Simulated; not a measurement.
**From the elastic tensor of TbAs to moduli and sound speeds**

Computed with an electronic-structure code, DFT PBE, scalar-relativistic, plane waves, PAW, and for the lanthanide a 4f-in-core norm-conserving potential. Settings: 690 eV plane-wave cutoff, Γ-centred 14×14×14 mesh, Gaussian smearing of 0.10 eV. No spin polarisation.

Space group Fm-3m (No. 225), cubic, a = 5.844 Å. Tb has 6 As at 2.92 Å; As has 6 Tb at 2.92 Å.

The cell has the rock salt type, in a space group that the part of the Crystallography Open Database at hand lists for this formula; it was reached from a generator's guess. In a metal, frequencies and elastic constants depend on the k mesh and the smearing, soft modes and shear constants most.

Relaxed-ion constants (GPa, on the Cartesian axes of the calculation):
C11 = 185.3, C12 = 23.1, C13 = 23.1, C22 = 185.3, C23 = 23.1, C33 = 185.3, C44 = 38.8, C55 = 38.8, C66 = 38.8 GPa; the others vanish.

Density 7.783 g/cm³; 2 atoms in 49.89 Å³.

| Quantity | Value |
| --- | --- |
| Bulk modulus, Voigt / Reuss / Hill | 77.2 / 77.2 / 77.2 GPa |
| Shear modulus, Voigt / Reuss / Hill | 55.7 / 49.1 / 52.4 GPa |
| Young's modulus | 128 GPa |
| Poisson ratio | 0.223 |
| Pugh ratio B/G | 1.47 (under 1.75, the rule of thumb for brittle) |
| Universal anisotropy index | 0.68 |
| Longitudinal and transverse sound speeds | 4346 and 2595 m/s |
| Debye temperature from the mean sound speed | 293 K |

The lanthanide is trivalent by construction, without f bands, f moments or other valences.

The PBE elastic-constant run behind this (2 atoms in its input) took 4.3 min on one thread of Arm Neoverse V1, with a peak memory of 0.86 GiB. The command was `dft run input.yaml --threads 1 --pin off --max-ram 2816MiB --backend cpu --events-out ev --progress --plain --runs-dir out`. The host was shared, so the time is rough. The program was a development build.
